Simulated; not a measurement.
## A decomposition energy, worked out: Ga5As3N2

Computed with an electronic-structure code, DFT PBE, scalar-relativistic, plane waves, PAW. Settings: cutoff 420 eV, Γ-centred meshes spaced at most about 0.3 Å⁻¹, and about 0.25 Å⁻¹ or finer for metals (2π included), Gaussian smearing. No spin polarisation.

Energies over the elements count from the elements' standard structures at the same level (N₂ as a molecule), with no fitted energy shifts.

Temperature and zero-point effects are left out. The reference form of As is held partly by dispersion forces, which this level lacks.

A trial structure of Ga5As3N2 (reached from: As and N ordered on zinc blende sites; relaxed: space group I-4m2 (No. 119), a = 3.753 Å, c = 25.750 Å) has a formation energy of -0.145 eV/atom. At its composition the lowest mixture among the elements and 4 reference phases computed alike (others may be missing) consists of these:

```json
{"phase": "GaAs (F-43m)", "source": "COD", "ΔE_f (eV/atom)": "-0.352"}
{"phase": "GaN (P6_3mc)", "source": "Materials Project", "ΔE_f (eV/atom)": "-0.443"}
```

**Question.** Write the balanced decomposition and find its energy per atom, per formula unit and per mole of formula units.

**Answer.** Balancing Ga, As and N gives Ga5As3N2 → 3 GaAs + 2 GaN. The left side holds 10 atoms, and the products take 6/10 (GaAs) and 4/10 (GaN) of them. The mixture therefore lies at 6/10 × (-0.352) + 4/10 × (-0.443) = -0.388 eV/atom. The reaction energy is -0.388 − (-0.145) = -0.243 eV/atom. Times 10 atoms that is -2.430 eV per Ga5As3N2, and times 96.485 it is -234 kJ per mole of Ga5As3N2. Decomposition is downhill, so the trial structure is unstable against this mixture.
